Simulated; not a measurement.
Theory: DFT PBE, scalar-relativistic, plane waves, PAW. All cells share a 420 eV cutoff and Γ-centred k meshes spaced at most about 0.3 Å⁻¹ (about 0.25 or finer for metals, 2π included). No spin polarisation.

Temperature and zero-point effects are left out.

Task: Order these relaxed structures of MgSe by energy, lowest first, with the energy over the lowest of them.
A.

```
CELL_PARAMETERS angstrom
3.44798 0.00000 0.00000
0.00000 3.44798 0.00000
0.00000 0.00000 3.44798
ATOMIC_POSITIONS crystal
Mg 0.00000 0.00000 0.00000
Se 0.50000 0.50000 0.50000
```

B.

```
CELL_PARAMETERS angstrom
0.00000 2.75466 2.75466
2.75466 0.00000 2.75466
2.75466 2.75466 0.00000
ATOMIC_POSITIONS crystal
Mg 0.50000 0.50000 0.50000
Se 0.00000 0.00000 0.00000
```

Result: B (0 meV/atom), A (563 meV/atom). Forms: B rock salt type, Fm-3m; A caesium chloride type, Pm-3m. Counting Se atoms around Mg (those within 1.25 times the shortest such distance or 1.15 times the sum of covalent radii): B has Mg 6; A has Mg 8. Origin: A, invented; B, reached from a cell as deposited in COD, among other starts. Shaken at random and relaxed again, B came back. The lowest form computed isn't among them: it has the wurtzite type, space group P6_3mc (No. 186), 26.9 Å³/atom, is reached from a Materials Project cell and lies 19 meV/atom below the best shown.

Cells without such a test can be saddle points. Some structure types and database cells were kept out of the candidates from the start, so a known form may be missing.
